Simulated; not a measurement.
The calculation used an electronic-structure code, DFT PBE, scalar-relativistic, plane waves, PAW. Settings: cutoff 420 eV, Γ-centred meshes spaced at most about 0.3 Å⁻¹, and about 0.25 Å⁻¹ or finer for metals (2π included), Gaussian smearing. No spin polarisation.

All energies are static (0 K, no zero-point motion).

Compare these two cells of SbBr, each relaxed at this level.

A.

Space group P4/nmm:1 (No. 129). a = 4.703 Å, b = 4.703 Å, c = 4.968 Å, α = 90.00°, β = 90.00°, γ = 90.00°
```
atom  site  symmetry       x       y       z
  Sb    2c       4mm  0.0000  0.5000  0.4413
  Br    2a      -4m2  0.0000  0.0000  0.0000
```

B.

Space group P6_3/mmc (No. 194). a = 3.525 Å, b = 3.525 Å, c = 9.982 Å, α = 90.00°, β = 90.00°, γ = 120.00°
```tsv
atom	site	symmetry	x	y	z
Sb	2c	-6m2	0.3333	0.6667	0.2500
Br	2a	-3m.	0.0000	0.0000	0.0000
```

**Question.** Which form is favoured at zero pressure, and by what margin per atom?

**Answer.** B is lower, by 124 meV/atom. A has space group P4/nmm (No. 129), 27.5 Å³/atom and no gap on its mesh; B has space group P6_3/mmc (No. 194), 26.9 Å³/atom and no gap. Counting Br atoms around Sb (those within 1.25 times the shortest such distance or 1.15 times the sum of covalent radii, 1.27 where that leaves under three; a plus sign parts nearer from farther groups; the shortest distance is added where it exceeds 1.18 times the sum of covalent radii), A has Sb 4+4 from 3.2 Å and B has Sb 6 from 3.2 Å. Even the lower one lies +0.06 eV/atom against the reference forms of the elements (uncorrected), so neither is stable at this level. In A, Sb is surrounded by 4 Br at 3.21 Å, 4 Sb at 3.38 Å and 4 Br at 3.64 Å; Br is surrounded by 4 Sb at 3.21 Å, 4 Br at 3.33 Å and 4 Sb at 3.64 Å. In B, Sb has 6 Br at 3.22 Å and 6 Sb at 3.53 Å; Br is surrounded by 6 Sb at 3.22 Å and 6 Br at 3.53 Å. Both come from invented guesses. The lowest form computed isn't among them: it has space group P6/mmm (No. 191), 30.2 Å³/atom and lies 162 meV/atom below the best shown.

These runs have no spin–orbit coupling, which can matter for Sb. Cells relaxed within their symmetry can be saddle points. Some candidate types were left out of the draw beforehand, so a known form may be missing.
